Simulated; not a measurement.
## AlP (wurtzite) under strain

AlP (wurtzite), relaxed with r2SCAN. It is hexagonal, P6_3mc (No. 186); conventional cell a = 3.867 Å, c = 6.352 Å, 20.56 Å³ an atom. Around Al lie 4 P at 2.37–2.38 Å; around P lie 4 Al at 2.37–2.38 Å.

The axes x, y and z are those of this cell:
```xyz
4
Lattice="3.8666 0.0000 0.0000 -1.9333 3.3485 0.0000 0.0000 0.0000 6.3521" Properties=species:S:1:pos:R:3 pbc="T T T"
Al    0.0000    2.2324    0.0010
Al    1.9333    1.1162    3.1771
P     0.0000    2.2324    2.3810
P     1.9333    1.1162    5.5571
```

Unstrained: PBE gives an indirect gap of 1.951 eV, from Γ to M; the least direct gap is 2.409 eV at Γ. The r2SCAN gap is indirect, 2.300 eV (Γ to M), below the direct gap of 2.912 eV at Γ. With HSE06 the valence top lies at Γ and the conduction bottom at M, 2.668 eV higher; the smallest vertical gap, at Γ, is 3.226 eV. Meshes: PBE 12×12×4, r2SCAN 12×12×4, HSE06 6×6×4. Strains are changes of length per length. After each strain the atoms were relaxed again with r2SCAN within the symmetry that the strain leaves, so tilts or polar shifts that break it weren't tested; points keep the names that they have in the unstrained zone. No spin polarisation and no zero-point or thermal motion; the cell was built from a prototype and may be hypothetical.

Changes of the least gap in eV (an overlap counts as a negative gap):
```
                                                      strain  volume change (%)  space group     PBE  r2SCAN   HSE06  G0W0@PBE (mesh)  energy rise, r2SCAN (meV/atom)
epitaxial -4.0 % in the xy plane, free normal strain +2.05 %               -6.0       P6_3mc  -0.288  -0.333  -0.302            -0.33                            44.6
epitaxial -3.0 % in the xy plane, free normal strain +1.50 %               -4.5       P6_3mc  -0.160  -0.174  -0.147            -0.17                            24.7
epitaxial -2.0 % in the xy plane, free normal strain +1.00 %               -3.0       P6_3mc  -0.050  -0.030  -0.034            -0.03                            10.8
epitaxial -1.0 % in the xy plane, free normal strain +0.50 %               -1.5       P6_3mc  +0.018  +0.022  +0.022            +0.02                             2.7
epitaxial +1.0 % in the xy plane, free normal strain -0.45 %               +1.5       P6_3mc  -0.024  -0.028  -0.027            -0.03                             2.6
epitaxial +2.0 % in the xy plane, free normal strain -0.92 %               +3.1       P6_3mc  -0.136  -0.150  -0.136            -0.14                            10.2
epitaxial +3.0 % in the xy plane, free normal strain -1.33 %               +4.7       P6_3mc  -0.248  -0.271  -0.254            -0.27                            22.5
epitaxial +4.0 % in the xy plane, free normal strain -1.73 %               +6.3       P6_3mc  -0.429  -0.380  -0.380            -0.38                            39.3
```
Unstrained, G0W0@PBE with 343 empty bands, a screening cutoff of 150 eV and a 6×6×2 mesh gives 2.76 eV on its mesh; the band count follows the volume. G0W0 values are finite-basis, finite-mesh values.

Epitaxial -4.0 % in the xy plane, free normal strain +2.05 %. HSE06: the gap goes from 2.668 to 2.366 eV (-0.302 eV); the edges move from Γ → M to Γ → K. Stress change with r2SCAN, compression positive: xx +9.13, yy +9.13, zz -0.03 GPa.

Epitaxial -3.0 % in the xy plane, free normal strain +1.50 %. HSE06: the gap goes from 2.668 to 2.521 eV (-0.147 eV); the edges go from Γ → M to Γ → (0, 1/2, 0.367). Stress change with r2SCAN, compression positive: xx +6.68, yy +6.68, zz +0.01 GPa.

Epitaxial -2.0 % in the xy plane, free normal strain +1.00 %. HSE06: the gap goes from 2.668 to 2.634 eV (-0.034 eV); the edges go from Γ → M to Γ → (0, -1/2, 0.370). Stress change with r2SCAN, compression positive: xx +4.32, yy +4.32, zz -0.02 GPa.

Epitaxial -1.0 % in the xy plane, free normal strain +0.50 %. HSE06: the gap goes from 2.668 to 2.690 eV (+0.022 eV); with r2SCAN the top three valence levels at Γ, grouped 2+1 from the top over 126 meV, become 2+1 over 263 meV. Stress change with r2SCAN, compression positive: xx +2.10, yy +2.10, zz -0.03 GPa.

Epitaxial +1.0 % in the xy plane, free normal strain -0.45 %. HSE06: the gap goes from 2.668 to 2.641 eV (-0.027 eV); with r2SCAN the top three valence levels at Γ, grouped 2+1 from the top over 126 meV, become 2+1 over 11 meV. Stress change with r2SCAN, compression positive: xx -1.99, yy -1.99, zz -0.02 GPa.

Epitaxial +2.0 % in the xy plane, free normal strain -0.92 %. HSE06: the gap goes from 2.668 to 2.532 eV (-0.136 eV); with r2SCAN the top three valence levels at Γ, grouped 2+1 from the top over 126 meV, become 1+2 over 89 meV. Stress change with r2SCAN, compression positive: xx -3.85, yy -3.85, zz +0.03 GPa.

Epitaxial +3.0 % in the xy plane, free normal strain -1.33 %. HSE06: the gap goes from 2.668 to 2.414 eV (-0.254 eV); with r2SCAN the top three valence levels at Γ, grouped 2+1 from the top over 126 meV, become 1+2 over 173 meV. Stress change with r2SCAN, compression positive: xx -5.59, yy -5.59, zz 0.00 GPa.

Epitaxial +4.0 % in the xy plane, free normal strain -1.73 %. HSE06: the gap goes from 2.668 to 2.288 eV (-0.380 eV); it turns from indirect (Γ → M) to direct (Γ); with r2SCAN the top three valence levels at Γ, grouped 2+1 from the top over 126 meV, become 1+2 over 241 meV. Stress change with r2SCAN, compression positive: xx -7.20, yy -7.20, zz +0.01 GPa.

The meshes of the hybrids are coarse, so their gaps aren't converged to the digits shown.

The splittings at Γ are without spin-orbit coupling, which regroups them where it is of like size.

Time and hardware: 36 timed runs behind this (inputs of 4 atoms) needed 2.6 to 34 s of wall time each (median 8.1 s), on 2 threads of AMD EPYC 7R13 (Zen 3), plus one NVIDIA H100 GPU for 18 of the runs. Of these: PBE single point (9 runs), 2.6 to 3.2 s each on 2 threads; r2SCAN single point (9 runs), 5.6 to 7.4 s each on 2 threads; HSE06 single point (9 runs), 24 to 34 s each on one NVIDIA H100 GPU, with 2 threads. This isn't a like-for-like benchmark. The hosts were shared, so the times are rough. The program was a development build.
